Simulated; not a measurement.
# Computed properties of AlGaAs2 (ordering on rocksalt)

All numbers come from a plane-wave code. Note: simulated data, non-magnetic, for a generated structure that need not be the stable one.

The cell is an ordered 8-atom cell of AlGaAs2 on the rocksalt lattice (I4_1/amd); cell and atoms were relaxed with r2SCAN. The symmetry is I4_1/amd (No. 141, tetragonal); a = 5.274 Å, c = 10.736 Å in the conventional setting, 18.67 Å³ an atom. Al is surrounded by 6 As at 2.63–2.64 Å; As is surrounded by 3 Al at 2.63–2.64 Å and 3 Ga at 2.64–2.74 Å; Ga is surrounded by 6 As at 2.64–2.74 Å.

```xyz
8
Lattice="-2.6371 2.6371 5.3680 2.6371 -2.6371 5.3680 2.6371 2.6371 -5.3680" Properties=species:S:1:pos:R:3 pbc="T T T"
Al    0.0000    2.6371    2.6840
As    0.0000    2.6371    0.0588
Al    0.0000    0.0000    0.0000
As    0.0000    0.0000    8.1109
Ga    2.6371    0.0000    2.6840
As    2.6371    0.0000   -0.0588
Ga    0.0000    0.0000    5.3680
As    0.0000    0.0000    2.6252
```

Relaxed lattice by functional, symmetry kept:
```json
{"functional": "PBE", "k mesh": "6×6×6", "a (Å)": "5.324", "c (Å)": "10.829", "volume (Å³/atom)": "19.18"}
{"functional": "r2SCAN", "k mesh": "6×6×6", "a (Å)": "5.274", "c (Å)": "10.736", "volume (Å³/atom)": "18.67"}
```

Band edges at fixed r2SCAN geometry:

| level | k mesh | gap (eV) | kind | edges | least direct gap (eV) |
| --- | --- | --- | --- | --- | --- |
| PBE | 8×8×8 | none (overlap 1.97) | – | – | – |
| PBE+SOC | 8×8×8 | none (overlap 1.94) | – | – | – |
| r2SCAN | 8×8×8 | none (overlap 2.05) | – | – | – |

All runs use a smearing of 0.02 eV.
Wave cutoffs: 420 eV, 500 eV (r2SCAN).
Points off the special ones are mesh points or PBE's searched band edges, reused at the other levels.

r2SCAN gives no gap: the lowest nominally empty band dips 2.05 eV below the top of the last filled one (its bottom at M, the top at Γ–X (0.70 of the way from Γ)), so the cell is a metal or semimetal at this level. PBE+SOC gives no gap: the lowest nominally empty band dips 1.94 eV below the top of the last filled one (its bottom at k = (3/8, -1/2, -1/2), the top at Γ–X (0.70 of the way from Γ)), so the cell is a metal or semimetal at this level.

No level opens a gap, but no hybrid is among them, and semilocal functionals can close a real gap.

Only the levels marked +SOC include spin-orbit coupling.

Coordinates of k points refer to the reciprocal vectors of the primitive cell of the runs.

Run times: 5 timed runs behind this (inputs of 8 atoms) needed 18 to 55 s of wall time each (median 32 s), on 2 threads of AMD EPYC 7R13 (Zen 3), plus one NVIDIA H100 GPU for one of the runs. Of these: PBE band structure, 18 s on 2 threads; r2SCAN single point, 27 s on 2 threads; PBE relaxation, 40 s on 2 threads; r2SCAN relaxation, 55 s on 2 threads. Launch command of the longest: `dft run input.yaml --threads 2 --pin off --max-ram 29491MiB --backend cpu --events-out ev --progress --plain --runs-dir out`. Each time covers all that its run computed. The hosts were shared with other jobs. The program was a development build.
